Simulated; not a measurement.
All numbers below come from DFT PBE, scalar-relativistic, plane waves, PAW. All cells share a 420 eV cutoff and Γ-centred k meshes spaced about 0.3 Å⁻¹ or finer (0.25 for metals, 2π included). No spin polarisation.

Relaxed structures of Rb₃Sr₂P₃, with energies over the first row. Coordination counts P atoms around Rb and Sr (those within 1.25 times the shortest such distance or 1.15 times the sum of covalent radii; a plus sign parts nearer from farther groups; the shortest distance is added where it is long for a bond; a slash parts the counts of unlike sites).

```tsv
#	form	sites	V (Å³/atom)	coordination	ΔE (meV/atom)
1	R3m	Rb 3a, 3a, 3a; Sr 3a, 3a; P 3a, 3a, 3a	35.8	Rb 3/3+1/3+4, Sr 4/6	0
2	P-4m2	Rb 2g, 1b; Sr 2g; P 1d, 1a, 1c	33.7	Rb 4+2 from 3.9 Å/6, Sr 4	43
3	R32	Rb 9e; Sr 6c; P 9d	31.2	Rb 4, Sr 6	57
4	P4mm	Rb 1a, 2c; Sr 1b, 1a; P 1b, 2c	40.0	Rb 2+1/8 from 4.1 Å, Sr 4/5	60
5	Pmmm	Rb 1b, 1g, 1e; Sr 2q; P 2t, 1d	32.6	Rb 4/4+4, Sr 2+4	127
```

A further structure, relaxed alike:

```
CELL_PARAMETERS angstrom
9.29919 0.00000 0.00000
-4.64959 8.05333 0.00000
0.00000 0.00000 4.01004
ATOMIC_POSITIONS crystal
Rb 0.25462 0.00000 0.50000
Rb 0.74538 0.74538 0.50000
Rb 0.00000 0.25462 0.50000
Sr 0.33333 0.66667 0.00000
Sr 0.66667 0.33333 0.00000
P 0.63172 0.00000 0.00000
P 0.36828 0.36828 0.00000
P 0.00000 0.63172 0.00000
```

Question: Place it among the others.

Answer: It falls between rows 4 and 5, 80 meV/atom above row 1, with space group P-62m (No. 189) and 37.5 Å³/atom. Counting P atoms around Rb and Sr, this cell has Rb 4+2, Sr 3 and row 1 has Rb 3/3+1/3+4, Sr 4/6. Around Rb lie 4 P at 3.64 Å, 4 Rb at 4.01–4.10 Å, 2 P at 4.04 Å and 4 Sr at 4.05 Å; around Sr lie 3 P at 2.95 Å, 2 Sr at 4.01 Å and 6 Rb at 4.05 Å; P has 2 Sr at 2.95 Å, 4 Rb at 3.64 Å, 2 P at 4.01 Å and 2 Rb at 4.04 Å.

For metals, differences of a few meV/atom aren't resolved. With atoms moved at random, row 1 (by 181 meV/atom) fell into a lower structure. Row 2, row 3, row 4, row 5 and the further cell had no clear such test and can be saddle points.

Wall-clock times, where recorded: PBE cell relaxation (6 runs, 8 atoms), 91 s to 3.8 min each on one thread; PBE phonon run, 25 min on 3 threads. They ran on Arm Neoverse V1. Launch command of the longest: `dft run input.yaml --threads 3 --pin off --max-ram 7680MiB --backend cpu --events-out ev --progress --plain --runs-dir out`. Each time covers all that its run computed. The hosts were shared, and the program was a development build.
